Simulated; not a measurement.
All numbers below come from an electronic-structure code, DFT PBE, scalar-relativistic, plane waves, PAW, and for the lanthanide a 4f-in-core norm-conserving potential. Settings: cutoff 660 eV, Γ-centred meshes spaced at most about 0.3 Å⁻¹, and about 0.25 Å⁻¹ or finer for metals (2π included), Gaussian smearing. No spin polarisation.

Each guess is relaxed in cell and atoms at zero pressure, on a coarse mesh first where it starts far from rest and then on a converged one. The steps can't lower the symmetry of the start, but it can rise. Energies are static (0 K, no zero-point motion).

Two unrelaxed guesses for NdAs:

A.

```yaml
crystal:
  lattice:
    - [0.00000, 2.90367, 2.90367]
    - [2.90367, 0.00000, 2.90367]
    - [2.90367, 2.90367, 0.00000]
  atoms:
    - { symbol: Nd, position: [0.00000, 0.00000, 0.00000] }
    - { symbol: As, position: [0.75000, 0.75000, 0.75000] }
```

B.

```yaml
crystal:
  lattice:
    - [0.00000, 3.80111, 3.80111]
    - [3.80111, 0.00000, 3.80111]
    - [3.80111, 3.80111, 0.00000]
  atoms:
    - { symbol: Nd, position: [0.25000, 0.25000, 0.25000] }
    - { symbol: Nd, position: [0.00000, 0.00000, 0.00000] }
    - { symbol: As, position: [0.75000, 0.75000, 0.75000] }
    - { symbol: As, position: [0.50000, 0.50000, 0.50000] }
```

Question: Which guess leads to the lower structure, and by how much?

Answer: A ends lower, by 0.62 eV/atom. A: F-43m at 24.5 Å³/atom → F-43m (zinc blende type) at 37.2 Å³/atom; B: Fd-3m at 27.5 Å³/atom → Fd-3m (NaTl (B32) type) at 23.9 Å³/atom. Counting As atoms around Nd (those within 1.25 times the shortest such distance or 1.15 times the sum of covalent radii, 1.27 where that leaves under three; a plus sign parts nearer from farther groups), the end of A has Nd 4 and the end of B has Nd 4+6. End of A. Conventional cell: a = 6.676 Å. Around Nd lie 4 As at 2.89 Å; As is surrounded by 4 Nd at 2.89 Å. End of B. Conventional cell: a = 7.262 Å. Nd has 4 As at 3.14 Å, 4 Nd at 3.14 Å and 6 As at 3.63 Å; As has 4 Nd at 3.14 Å, 4 As at 3.14 Å and 6 Nd at 3.63 Å.

Ends held by symmetry can be saddle points. Neither end is the lowest form computed: that has the rock salt type, space group Fm-3m (No. 225), is reached from a cell as deposited in COD and lies 0.52 eV/atom below the better end.

Some structure types and database cells were kept out of the candidates from the start, so a known form may be missing.

The lanthanide is trivalent by construction, without f bands, f moments or other valences.
